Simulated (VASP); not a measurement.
The system is In2SbAs.

```
In Sb As
1.0
     0.00000   -3.18509   -3.18509
    -3.18509    0.00000   -3.18509
     3.18509    3.18509   -6.37017
In Sb As
2 1 1
Direct
  0.62500 0.62500 0.12500
  0.12500 0.12500 0.62500
  0.50000 0.50000 0.50000
  0.00000 0.00000 0.00000
```

The cell comes from a database or a generator and needn't be the stable form of this composition.

| Property | Result |
| --- | --- |
| Program | VASP 6.6.1 |
| Task | relaxation of cell and atoms |
| Functional | r2SCAN |
| Potentials or basis | VASP PAW PBE potentials, release 64 (In_d, Sb, As) |
| Cutoff | 600 eV |
| k mesh | 9 × 9 × 9 |
| Occupations | gaussian, width 0.02 eV |
| Spin | no spin polarisation |

At the start: pressure -0.4 GPa; volume 32.31 Å³/atom.

Task: Where does the relaxation end?

Result: Over 10 steps the energy falls by 25.4 meV/atom and the volume is 31.85 Å³/atom (-1.4 %); space group R3m (No. 160, to 0.05 Å).

Step by step:
```tsv
step	energy change (eV)	largest force (eV/Å)	pressure (GPa)	volume (Å³)
1	0.0000	0.9538	-0.37	129.25
2	-0.0691	0.5690	-0.02	127.85
3	-0.0954	0.2179	0.51	126.31
4	-0.0994	0.0894	-0.35	128.35
5	-0.0998	0.1183	-0.16	127.88
6	-0.1012	0.0482	-0.03	127.52
7	-0.1014	0.0161	0.01	127.37
8	-0.1014	0.0132	0.01	127.35
9	-0.1014	0.0133	0.01	127.34
10	-0.1014	0.0048	0.00	127.38
```

Final structure:
```
In Sb As
1.0
     0.00000   -3.16914   -3.16914
    -3.16914    0.00000   -3.16914
     3.17125    3.17125   -6.34040
In Sb As
2 1 1
Cartesian
  -1.6434 -1.6434 -4.6949
  1.6476 1.6476 -4.8167
  -0.0058 -0.0058 -6.3324
  -3.1648 -3.1648 -6.3426
```

Caveat: the PAW data sets were made with another functional, which shifts forces and pressure a little.

The r2SCAN cell relaxation behind this (4 atoms in its input) took 1.9 h on one MPI rank of Intel Xeon Platinum 8375C (Ice Lake). Command: `mpirun -np 1 vasp_std > vasp.out`. The host was shared, so the time is rough.
